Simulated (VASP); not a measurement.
Wanted: the native input for a VASP 6.6.1 run.

- Task: density of states
- Functional: PBE
- Potentials or basis: VASP PAW PBE potentials, release 64 (Ta_pv, F)
- Cutoff: 520 eV
- k mesh: 5 × 5 × 5, shifted
- Occupations: fermi-dirac, width 0.0368 eV
- Spin: no spin polarisation
- Dipole correction: no
- k mesh for the DOS: 8 × 8 × 8
- Occupations for the DOS: tetrahedron
- Further INCAR settings: ALGO = Normal; EDIFF = 1e-06

The system is TaF3.

```
CELL_PARAMETERS angstrom
3.88153 -0.03263 0.00636
-0.03263 3.86063 0.00111
0.00636 0.00111 3.97787
ATOMIC_POSITIONS crystal
Ta 0.98899 0.01029 0.00029
F 0.50012 0.00502 0.01124
F 0.99801 0.50970 0.95793
F 0.01718 0.00815 0.50155
```

The cell was built by a generator and needn't be a form met in nature.

These files were run (other wordings do the same):

POSCAR

```
TaF3
1.0
    3.8815283600     -0.0326316300      0.0063617500
   -0.0326316300      3.8606327500      0.0011051800
    0.0063617500      0.0011051800      3.9778652400
Ta F
1 3
Direct
    0.9889930000      0.0102860000      0.0002910000
    0.5001190000      0.0050250000      0.0112410000
    0.9980050000      0.5097030000      0.9579320000
    0.0171780000      0.0081520000      0.5015460000
```

INCAR.step1

```
PREC = Accurate
ENCUT = 520
EDIFF = 1E-6
ISMEAR = -1
SIGMA = 0.0368
LREAL = False
LASPH = True
NELM = 100
ALGO = Normal
ISIF = 2
LWAVE = False
LCHARG = True
LMAXMIX = 4
GGA = PE
NBANDS = 24
```

KPOINTS.step1

```
Automatic mesh
0
Gamma
  5 5 5
  0.5 0 0.5
```

INCAR.step2

```
PREC = Accurate
ENCUT = 520
EDIFF = 1E-6
ISMEAR = -5
SIGMA = 0.0368
LREAL = False
LASPH = True
NELM = 100
ALGO = Normal
ISIF = 2
LWAVE = False
LCHARG = False
LMAXMIX = 4
GGA = PE
LORBIT = 11
NEDOS = 1001
ICHARG = 11
```

KPOINTS.step2

```
Automatic mesh
0
Gamma
  8 8 8
```

Potentials or basis: VASP PAW PBE potentials, release 64 (Ta_pv, F).

Run with:

```sh
$ cat potpaw_PBE.64/Ta_pv/POTCAR potpaw_PBE.64/F/POTCAR > POTCAR
$ cp INCAR.step1 INCAR
$ cp KPOINTS.step1 KPOINTS
$ mpirun -np 1 vasp_std > vasp.out
$ cp INCAR.step2 INCAR
$ cp KPOINTS.step2 KPOINTS
$ mpirun -np 1 vasp_std > vasp.out
```

Results of the run:

| Item | Value |
| --- | --- |
| Valence electrons inside the program's atomic spheres | Ta 9.10; F 6.16, 6.17, 6.14 |

It took 3.5 min on 1 thread of Intel(R) Xeon(R) Platinum 8488C (Sapphire Rapids) (shared host), peak memory 0.37 GiB.
